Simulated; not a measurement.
Rocksalt alloy of MgO and CaO (30 of 32 Mg sites exchanged), 64 atoms

PAW, plane waves. PBEsol relaxation of volume and atoms (shape held) at the single k point (¼, ¼, ¼) without its symmetry partners; single points on the relaxed atoms at the Γ point alone, onto which points of the small cell's zone fold. Arrangement: random. No spin–orbit coupling unless named.

Relaxed structure:

```
CELL_PARAMETERS angstrom
9.47828 0.00000 0.00000
0.00000 9.47828 0.00000
0.00000 0.00000 9.47828
ATOMIC_POSITIONS crystal
O 0.24834 0.99978 0.00038
O 0.24036 0.99961 0.49997
O 0.24946 0.50000 0.00037
O 0.24832 0.50004 0.50014
O 0.75151 0.99978 0.00037
O 0.75959 0.99963 0.49998
O 0.75037 0.50000 0.00036
O 0.75152 0.50002 0.50013
O 0.99992 0.24824 0.00191
O 0.99992 0.24080 0.49858
O 0.99991 0.75155 0.00933
O 0.99990 0.75978 0.49035
O 0.49992 0.24952 0.00060
O 0.49993 0.24830 0.49987
O 0.49991 0.75024 0.00183
O 0.49993 0.75140 0.49872
O 0.99992 0.98997 0.26016
O 0.99994 0.99821 0.74119
O 0.99991 0.50894 0.25189
O 0.99992 0.50151 0.74859
O 0.49992 0.99836 0.25175
O 0.49994 0.99952 0.74862
O 0.49991 0.50147 0.25060
O 0.49993 0.50023 0.74988
O 0.24833 0.24974 0.25036
O 0.24949 0.24977 0.75011
O 0.24030 0.75012 0.25051
O 0.24833 0.74998 0.75010
O 0.75149 0.24974 0.25034
O 0.75040 0.24975 0.75012
O 0.75952 0.75015 0.25050
O 0.75152 0.74999 0.75011
Ca 0.99992 0.99768 0.00292
Ca 0.99992 0.50226 0.00260
Ca 0.99990 0.50259 0.49802
Ca 0.49992 0.99969 0.00034
Ca 0.49991 0.99974 0.50007
Ca 0.49992 0.50008 0.00043
Ca 0.49989 0.49999 0.50005
Ca 0.24939 0.24968 0.00044
Ca 0.24740 0.24772 0.50002
Ca 0.24743 0.75011 0.00239
Ca 0.24590 0.75204 0.49808
Ca 0.75046 0.24969 0.00044
Ca 0.75241 0.24774 0.50001
Ca 0.75240 0.75010 0.00238
Ca 0.75389 0.75202 0.49808
Ca 0.24592 0.99772 0.25238
Ca 0.24744 0.99966 0.74808
Ca 0.24741 0.50201 0.25047
Ca 0.24939 0.50007 0.75005
Ca 0.75390 0.99773 0.25238
Ca 0.75243 0.99965 0.74809
Ca 0.75238 0.50201 0.25046
Ca 0.75046 0.50007 0.75004
Ca 0.99991 0.24720 0.25245
Ca 0.99993 0.24752 0.74788
Ca 0.99993 0.75209 0.74754
Ca 0.49990 0.24976 0.25041
Ca 0.49993 0.24968 0.75003
Ca 0.49990 0.75001 0.25039
Ca 0.49991 0.75007 0.75010
Mg 0.99986 0.99606 0.49638
Mg 0.99990 0.75369 0.25403
```

(1) What are the mean bond lengths by pair (pairs within 1.2 times the sum of covalent radii, less contacts 15 % beyond the pair's median; cation–cation pairs of compounds aside; long ionic contacts are cut short by that bound)?

(2) What gap lies between the top filled and the lowest empty level in the single points?

Answers

(1) Ca–O 2.376 ± 0.029 Å (standard deviation, 180 bonds); Mg–O 2.280 ± 0.033 Å (standard deviation, 12 bonds).

(2) HSE06 5.37 eV (3.4 min on 7 threads of Neoverse-V2).
